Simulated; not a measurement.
The calculation used DFT PBE, scalar-relativistic, plane waves, PAW. Several structures of KIr₄ from a search were relaxed, and the powder pattern of one of them was computed from 10° to 70° in 2θ (λ = 1.5406 Å).

Cu Kα1 powder pattern (kinematic, no thermal factors).
| 2θ (°) | relative intensity |
| --- | --- |
| 15.30 | 100 |
| 21.43 | 24 |
| 21.96 | 30 |
| 30.87 | 8 |
| 34.28 | 72 |
| 34.77 | 55 |
| 34.86 | 74 |
| 34.97 | 74 |
| 41.29 | 4 |
| 41.51 | 17 |
| 43.66 | 28 |
| 44.79 | 23 |
| 46.91 | 89 |
| 47.06 | 68 |
| 47.51 | 72 |
| 49.39 | 8 |
| 50.16 | 6 |
| 52.37 | 12 |
| 52.68 | 17 |
| 57.04 | 15 |
| 57.92 | 21 |
| 64.33 | 13 |
| 66.49 | 41 |
| 66.86 | 27 |
| 66.99 | 1 |
| 67.34 | 1 |
| 67.80 | 12 |
| 69.22 | 15 |
| 69.70 | 12 |

Problem. Which structure gives it?
A.

```cif
data_structure
_symmetry_space_group_name_H-M 'Fmmm'
_symmetry_Int_Tables_number 69
_cell_length_a 5.5431
_cell_length_b 7.1608
_cell_length_c 9.8219
_cell_angle_alpha 90.000
_cell_angle_beta 90.000
_cell_angle_gamma 90.000
_cell_volume 389.86
loop_
_atom_site_label
_atom_site_type_symbol
_atom_site_symmetry_multiplicity
_atom_site_Wyckoff_symbol
_atom_site_fract_x
_atom_site_fract_y
_atom_site_fract_z
_atom_site_occupancy
K1 K 4 b 0.50000 0.00000 0.00000 1
Ir1 Ir 8 f 0.75000 0.25000 0.25000 1
Ir2 Ir 8 i 0.00000 0.00000 0.12606 1
```

B.

```cif
data_structure
_symmetry_space_group_name_H-M 'Immm'
_symmetry_Int_Tables_number 71
_cell_length_a 2.7123
_cell_length_b 8.0881
_cell_length_c 8.2868
_cell_angle_alpha 90.000
_cell_angle_beta 90.000
_cell_angle_gamma 90.000
_cell_volume 181.79
loop_
_atom_site_label
_atom_site_type_symbol
_atom_site_symmetry_multiplicity
_atom_site_Wyckoff_symbol
_atom_site_fract_x
_atom_site_fract_y
_atom_site_fract_z
_atom_site_occupancy
K1 K 2 a 0.00000 0.00000 0.00000 1
Ir1 Ir 8 l 0.00000 0.15497 0.65175 1
```

C.

```cif
data_structure
_symmetry_space_group_name_H-M 'R-3m:H'
_symmetry_Int_Tables_number 166
_cell_length_a 2.7632
_cell_length_b 2.7632
_cell_length_c 37.2403
_cell_angle_alpha 90.000
_cell_angle_beta 90.000
_cell_angle_gamma 120.000
_cell_volume 246.24
loop_
_atom_site_label
_atom_site_type_symbol
_atom_site_symmetry_multiplicity
_atom_site_Wyckoff_symbol
_atom_site_fract_x
_atom_site_fract_y
_atom_site_fract_z
_atom_site_occupancy
K1 K 3 a 0.00000 0.00000 0.00000 1
Ir1 Ir 6 c 0.66667 0.33333 0.92214 1
Ir2 Ir 6 c 0.33333 0.66667 0.86309 1
```

Solution. B. Its strongest line, at 2θ = 15.30°, has d = λ/(2 sin θ) = 5.788 Å and is the (0 1 1) reflection of the conventional Immm cell with a = 2.712 Å, b = 8.088 Å, c = 8.287 Å. The others have their strongest lines at 39.5° (R-3m); 41.2° (Fmmm). In energy it is the lowest of those shown, level with the next within the noise.

These are computed cells and needn't be stable.

Cost: 3 of the runs behind this (PBE cell relaxation; inputs of 5 atoms) needed 76 s to 4.2 min of wall time each, on one thread of Arm Neoverse V1. Launch command: `dft run input.yaml --threads 1 --pin off --max-ram 2560MiB --backend cpu --events-out ev --progress --plain --runs-dir out`. The hosts were shared with other jobs. The program was a development build.
